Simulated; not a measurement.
# Is this Al3GaN4 stable against decomposition?

Method: DFT PBE, scalar-relativistic, plane waves, PAW. All cells share a 420 eV cutoff and Γ-centred k meshes spaced at most about 0.3 Å⁻¹ (2π included). No spin polarisation.

The zero of energy is the elements' standard structures at the same level (N₂ as a molecule); no fitted shifts are applied.

Temperature and zero-point effects are left out.

The competitors are the elements and 8 reference phases of this chemical system (from databases or known types: Al2GaN3, Al3Ga, Al3GaN4, AlGa3, AlGa3N4, AlGaN2, AlN, GaN), relaxed at the same level; other known phases may be missing.

The candidate was reached from: Al and Ga ordered on wurtzite sites.

```
CELL_PARAMETERS angstrom
3.15128 0.00000 0.00000
-1.57564 2.72908 0.00000
0.00000 0.00000 10.16169
ATOMIC_POSITIONS crystal
Al 0.66667 0.33333 0.00221
Al 0.66667 0.33333 0.49473
Al 0.00000 0.00000 0.24866
Ga 0.00000 0.00000 0.74939
N 0.66667 0.33333 0.19042
N 0.66667 0.33333 0.68286
N 0.00000 0.00000 0.43675
N 0.00000 0.00000 0.94499
```

Task: Where does it stand against these competitors?

Result: Not stable. Its formation energy is -1.131 eV/atom. The lowest competing mixture at this composition is this:

```csv
phase,space group,source,share of atoms,ΔE_f (eV/atom)
AlN,P6_3mc (No. 186),COD,0.7500,-1.368
GaN,P6_3mc (No. 186),Materials Project,0.2500,-0.443
```

The mixture lies at -1.137 eV/atom, and the candidate lies 6 meV/atom above it. The candidate matches no cell in the subsets of the Crystallography Open Database and the Materials Project at hand. That margin is within the range where metastable phases are often made. Whether it is a true minimum wasn't tested by phonons.
